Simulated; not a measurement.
Sc started on a Be site next to Sc started on a Be site in zincblende BeS, 64 atoms, charge 0

All numbers come from an electronic-structure code (PAW, plane waves, no spin–orbit coupling) at the single k point (¼, ¼, ¼) without its symmetry partners. The atoms were relaxed with PBEsol in a fixed cell; other functionals are single points on those atoms unless said otherwise. The valence top and gap of the host come from its small cell on a dense mesh, with the band extrema sought between the mesh points, lined up by the mean potential, PBEsol gap 2.91 eV, r²SCAN gap 3.55 eV.

Cell: a = 9.676 Å, b = 9.676 Å, c = 9.676 Å, α = 90.00°, β = 90.00°, γ = 90.00°.

Nearest atoms after relaxation, from the placed atom (for vacancies from the middle of the vacant sites): S at 2.38 Å, S at 2.38 Å, S at 2.39 Å, S at 2.50 Å, Sc at 3.13 Å, Be at 3.23 Å, Be at 3.23 Å, Be at 3.50 Å.

Chemical potentials μ are those of reference phases of the elements at zero temperature by the same functional (the usual solids, diamond for C, grey Sn, and the molecules H2, N2, O2, F2, Cl2, Br2 and S8).

```csv
functional,E(defect) − E(host) − Σ nμ + q·E_VBM (eV),monopole (eV),alignment (eV),formation energy at E_F = VBM (eV),moment (μB),"wall time, shared host"
PBEsol,1.84,0.00,0.00,1.84,0 (no spin),40 s on 7 threads of Neoverse-V2 (relaxation)
r²SCAN,2.19,0.00,0.00,2.19,0 (no spin),26 s on 7 threads of Neoverse-V2
```

r²SCAN one-electron levels near the gap (the ten most localised at most), from the host's valence top:

| level (eV) | spin | filling | atoms sharing it | element of the atom with most weight |
| --- | --- | --- | --- | --- |
| -0.26 | both | 2.00 | 28.9 | spread |
| -0.02 | both | 2.00 | 41.5 | spread |
| 0.07 | both | 2.00 | 34.8 | spread |
| 3.25 | both | 2.00 | 5.4 | Sc |
| 3.84 | both | 0.00 | 9.0 | Sc |

The charge may sit partly in a band of the host, at the cell's one k point and not at the band edge; then the formation energy is too high and the charge correction doesn't apply as it stands.

The runs had no spin polarisation though PBEsol leaves holes or close levels at the Fermi level; a state of higher spin may be lower.

All elements are taken at their own reference at once; growth conditions shift these energies, within the limits that competing phases set.

One k point and a cell of this size can leave errors of several tenths of an eV in such numbers.
